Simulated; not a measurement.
## Mg5ZnS6 (P4/mmm)

Computed with DFT PBE, scalar-relativistic, plane waves, PAW.

Settings: cutoff 420 eV, Γ-centred mesh 8×8×2 on the computed 12-atom cell, Gaussian smearing of 0.02 eV; no spin polarisation.

The structure is relaxed at this level of theory with its symmetry kept, and needn't be the ground state of this composition.

Space group P4/mmm (No. 123), tetragonal, a = 3.685 Å, c = 15.628 Å. Mg on a site of symmetry 4mm has 6 S at 2.57–2.63 Å; around Mg on a second site of symmetry 4mm lie 6 S at 2.61–2.64 Å; Mg on a site of symmetry 4/mmm is surrounded by 6 S at 2.61–2.62 Å; Zn is surrounded by 6 S at 2.56–2.61 Å; around S on a site of symmetry 4mm lie 1 Zn at 2.56 Å and 5 Mg at 2.61–2.64 Å; S on a second site of symmetry 4mm is surrounded by 6 Mg at 2.61–2.63 Å; 2 more sites not described.

| Property | Result |
| --- | --- |
| Volume per atom | 119.3 bohr³ |
| Formation energy from the elements' standard states (uncorrected) | -1.283 eV/atom |
| Kohn–Sham band gap | 1.26 eV |
| Orbital (Löwdin) character of the top 1 eV of the valence band | S 3p 96 % |
| Orbital (Löwdin) character of the lowest 1 eV of the conduction band | Zn 4s 50 %, S 3p 20 %, Mg 3s 15 %, unprojected 11 % |

Another cell of Mg5ZnS6 relaxed alike, in P31m, lies 47 meV/atom lower, so this cell isn't the stable form at this level.

The cell was found from a structure generator's guess, not taken from experiment. Kohn–Sham gaps at this level usually fall short of measured ones. Löwdin shares on free-atom orbitals overweight diffuse shells in the empty bands.

Wall-clock times with 12 atoms in the input, where recorded: PBE cell relaxation (2 runs), 3.4 to 3.7 min each; PBE single point, 3.7 min. They ran on one thread of Arm Neoverse N1. Launch command: `dft run input.yaml --threads 1 --pin off --max-ram 2560MiB --backend cpu --events-out ev --progress --plain --runs-dir out`. Each time covers all that its run computed. The hosts were shared with other jobs. The program was a development build.
